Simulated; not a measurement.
A free-standing 1T monolayer of NiO2, relaxed with r2SCAN. The sheet's in-plane cell has a = 2.774 Å, b = 2.774 Å (γ = 120.0°), and its outermost atoms lie 1.88 Å apart along the normal. Around Ni lie 6 O at 1.86 Å; around O lie 3 Ni at 1.86 Å.

```yaml
crystal:
  lattice:
    - [2.77351, 0.00000, 0.00000]
    - [-1.38676, 2.40193, 0.00000]
    - [0.00000, 0.00000, 28.15211]
  atoms:
    - { symbol: Ni, position: [0.00000, 0.00000, 0.31969] }
    - { symbol: O, position: [0.33333, 0.66667, 0.35310] }
    - { symbol: O, position: [0.66667, 0.33333, 0.28628] }
```
The sheet repeats along a and b alone.

3 runs of a plane-wave code on this cell differ in the functional (and in the settings that go with it). Levels are in eV from each run's valence top; v1 is the last filled band, c1 the first empty one.

Run A, mean stress -2.1 N/m (compression positive):
```tsv
point	v4	v3	v2	v1	c1	c2
Γ	-0.75	-0.63	-0.17	-0.17	4.49	4.49
M	-2.47	-2.08	-1.50	-1.18	3.80	4.41
K	-3.11	-2.17	-1.24	-1.24	3.75	3.75
```

Run B, mean stress -2.9 N/m (compression positive):
```tsv
point	v4	v3	v2	v1	c1	c2
Γ	-1.39	-1.00	-1.00	-0.08	2.41	2.41
M	-1.80	-1.60	-1.55	-0.90	1.77	2.29
K	-2.84	-1.68	-0.61	-0.61	1.62	1.62
```

Run C, mean stress -2.2 N/m (compression positive):
```tsv
point	v4	v3	v2	v1	c1	c2
Γ	-0.79	-0.65	-0.17	-0.17	5.25	5.25
M	-2.52	-2.09	-1.54	-1.19	4.57	5.18
K	-3.17	-2.18	-1.27	-1.27	4.51	4.51
```

Question: Match the runs to LDA, HSE06, PBE0.

Answer: A is HSE06, B is LDA, C is PBE0. In order of the gap: LDA 1.25, HSE06 3.26, PBE0 4.00 eV.

The calculation is spin-unpolarised, and the structure need not be a phase that has been made.

The program warns that its thresholds are loose for a hybrid's stress.

The meshes of the hybrids are coarse, so their gaps aren't converged to the digits shown.

Wall time of the runs with 3 atoms in the input: LDA single point, 3 s on 2 threads; PBE band structure, 3.6 s on 2 threads; r2SCAN relaxation, 13 s on one NVIDIA H100 GPU, with 2 threads; PBE relaxation, 19 s on one NVIDIA H100 GPU, with 2 threads; PBE0 single point, 36 s on one NVIDIA H100 GPU, with 2 threads; HSE06 single point, 46 s on one NVIDIA H100 GPU, with 2 threads. They ran on 2 threads of AMD EPYC 7R13 (Zen 3), plus one NVIDIA H100 GPU for 4 of the runs. Each time covers all that its run computed. The hosts were shared, and the program was a development build.
